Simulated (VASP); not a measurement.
Wanted: the native input for a VASP 6.6.1 run.

| Property | Result |
| --- | --- |
| Task | single point |
| Functional | PBE |
| Potentials or basis | VASP PAW PBE potentials, release 64 (Ge_d, Se) |
| Cutoff | 520 eV |
| k mesh | 8 × 8 × 8 |
| Occupations | fermi-dirac, width 0.02 eV |
| Spin | no spin polarisation |
| Dipole correction | no |
| Further INCAR settings | ALGO = Normal; EDIFF = 1e-07; NBANDS = 17 |

The structure of GeSe lies in POSCAR:

```
GeSe
1.0
    0.0000000000      3.1508693184      3.1508693184
    3.2539027451      0.0000000000      3.1508693184
    3.2539027451      3.1508693184      0.0000000000
Ge Se
1 1
Direct
    0.0000000000      0.0000000000      0.0000000000
    0.2500000000      0.2500000000      0.2500000000
```

The cell was built by a generator and needn't be a form met in nature.

The cell isn't the ideal one: uniaxial_x strain +3.3%.

The input as run:

INCAR

```
ALGO = Normal
EDIFF = 1E-7
ENCUT = 520
GGA = PE
ISIF = 2
ISMEAR = -1
LASPH = T
LCHARG = F
LREAL = F
LWAVE = F
NBANDS = 17
NELM = 60
PREC = Accurate
SIGMA = 0.02
```

KPOINTS

```
k-points
0
Gamma
  8 8 8
```

Potentials or basis: VASP PAW PBE potentials, release 64 (Ge_d, Se).

Command:

```console
$ cat potpaw_PBE.64/Ge_d/POTCAR potpaw_PBE.64/Se/POTCAR > POTCAR
$ mpirun -np 1 vasp_std > vasp.out
```

Results of the run:

| Item | Value |
| --- | --- |
| Pressure | -0.4 GPa |
| Band gap on the k mesh | none (metal or under the smearing width) |

Wall time 73 s on 1 thread of Intel(R) Xeon(R) Platinum 8488C (Sapphire Rapids), on a shared host, peak memory 0.23 GiB.
